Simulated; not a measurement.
All numbers below come from an electronic-structure code, DFT PBE, scalar-relativistic, plane waves, PAW, and for the lanthanide a 4f-in-core norm-conserving potential. All cells share a 690 eV cutoff and Γ-centred k meshes spaced at most about 0.3 Å⁻¹ (about 0.25 or finer for metals, 2π included). No spin polarisation.

Each guess is relaxed in cell and atoms at zero pressure, on a coarse mesh first where it starts far from rest and then on a converged one. The steps can't lower the symmetry of the start, but it can rise. Energies are static (0 K, no zero-point motion).

Two unrelaxed guesses for HoNb₂As₃:

A.

```
CELL_PARAMETERS angstrom
5.80789 0.00000 0.00000
-2.90395 5.02978 0.00000
0.00000 0.00000 4.40287
ATOMIC_POSITIONS crystal
Ho 0.00000 0.00000 0.00000
Nb 0.66667 0.33333 0.00000
Nb 0.33333 0.66667 0.00000
As 0.00000 0.50000 0.50000
As 0.50000 0.50000 0.50000
As 0.50000 0.00000 0.50000
```

B.

```
CELL_PARAMETERS angstrom
4.10108 0.00000 0.00000
0.00000 4.10108 0.00000
0.00000 0.00000 8.42537
ATOMIC_POSITIONS crystal
Ho 0.00000 0.00000 0.24879
Nb 0.50000 0.00000 0.71165
Nb 0.00000 0.50000 0.71165
As 0.00000 0.00000 0.73436
As 0.50000 0.00000 0.38623
As 0.00000 0.50000 0.38623
```

**Question.** Where do they end, and which end is lower?

**Answer.** A ends lower, by 87 meV/atom. A: P6/mmm at 21.4 Å³/atom → P6/mmm at 20.5 Å³/atom; B: P4mm at 23.6 Å³/atom → P4mm at 24.1 Å³/atom. Counting As atoms around Ho and Nb (those within 1.25 times the shortest such distance or 1.15 times the sum of covalent radii, 1.27 where that leaves under three), the end of A has Ho 12, Nb 6 and the end of B has Ho 5, Nb 3. End of A. Conventional cell: a = 5.977 Å, c = 3.970 Å. Around Ho lie 6 Nb at 3.45 Å and 12 As at 3.59 Å; Nb has 6 As at 2.63 Å, 3 Nb at 3.45 Å and 3 Ho at 3.45 Å; As has 4 Nb at 2.63 Å, 4 As at 2.99 Å and 4 Ho at 3.59 Å. End of B. Conventional cell: a = 3.938 Å, c = 9.338 Å. Ho has 5 As at 2.78–2.88 Å; Nb is surrounded by 3 As at 2.63–2.69 Å and 4 Nb at 2.78 Å; As on a site of symmetry 4mm has 4 Nb at 2.69 Å and 1 Ho at 2.78 Å; 1 more site not described.

Ends held by symmetry can be saddle points.

The lanthanide is trivalent by construction, without f bands, f moments or other valences.
